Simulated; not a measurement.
Computed with DFT PBE, scalar-relativistic, plane waves, PAW. All cells share a 420 eV cutoff and Γ-centred k meshes spaced at most about 0.3 Å⁻¹ (about 0.25 or finer for metals, 2π included). No spin polarisation.

Temperature and zero-point effects are left out. All are two-dimensional sheets, periodic along a and b, with vacuum along c.

Problem. Which of these relaxed structures of Y is the lowest in energy?
A.

```cif
data_structure
_symmetry_space_group_name_H-M 'P 1'
_symmetry_Int_Tables_number 1
_cell_length_a 3.2153
_cell_length_b 3.2153
_cell_length_c 23.8000
_cell_angle_alpha 90.000
_cell_angle_beta 90.000
_cell_angle_gamma 90.000
_cell_volume 246.05
loop_
_atom_site_label
_atom_site_type_symbol
_atom_site_fract_x
_atom_site_fract_y
_atom_site_fract_z
_atom_site_occupancy
Y1 Y 0.50000 0.50000 0.29412 1
```

B.

```cif
data_structure
_symmetry_space_group_name_H-M 'P 1'
_symmetry_Int_Tables_number 1
_cell_length_a 3.4019
_cell_length_b 3.4019
_cell_length_c 23.8000
_cell_angle_alpha 90.000
_cell_angle_beta 90.000
_cell_angle_gamma 119.930
_cell_volume 238.70
loop_
_atom_site_label
_atom_site_type_symbol
_atom_site_fract_x
_atom_site_fract_y
_atom_site_fract_z
_atom_site_occupancy
Y1 Y 0.50000 0.50000 0.29412 1
```

C.

```cif
data_structure
_symmetry_space_group_name_H-M 'P 1'
_symmetry_Int_Tables_number 1
_cell_length_a 3.2099
_cell_length_b 3.2099
_cell_length_c 30.5671
_cell_angle_alpha 90.000
_cell_angle_beta 90.000
_cell_angle_gamma 90.000
_cell_volume 314.95
loop_
_atom_site_label
_atom_site_type_symbol
_atom_site_fract_x
_atom_site_fract_y
_atom_site_fract_z
_atom_site_occupancy
Y1 Y 0.50000 0.50000 0.33428 1
Y2 Y 0.50000 0.50000 0.22187 1
```

D.

```cif
data_structure
_symmetry_space_group_name_H-M 'P 1'
_symmetry_Int_Tables_number 1
_cell_length_a 6.6017
_cell_length_b 6.6017
_cell_length_c 23.8000
_cell_angle_alpha 90.000
_cell_angle_beta 90.000
_cell_angle_gamma 120.000
_cell_volume 898.29
loop_
_atom_site_label
_atom_site_type_symbol
_atom_site_fract_x
_atom_site_fract_y
_atom_site_fract_z
_atom_site_occupancy
Y1 Y 0.50000 0.00000 0.29412 1
Y2 Y 0.00000 0.50000 0.29412 1
Y3 Y 0.50000 0.50000 0.29412 1
```

Solution. C. The next of these, B, lies 0.37 eV/atom higher. Forms: C p4/mmm; B p6/mmm; A p4/mmm; D p6/mmm. Counting all near atoms (those within 1.25 times the shortest distance at each site): C has Y 5; B has Y 6; A has Y 4; D has Y 4. All come from invented guesses.

Cells relaxed within their symmetry can be saddle points. Some structure types and database cells were kept out of the candidates from the start, so a known form may be missing.
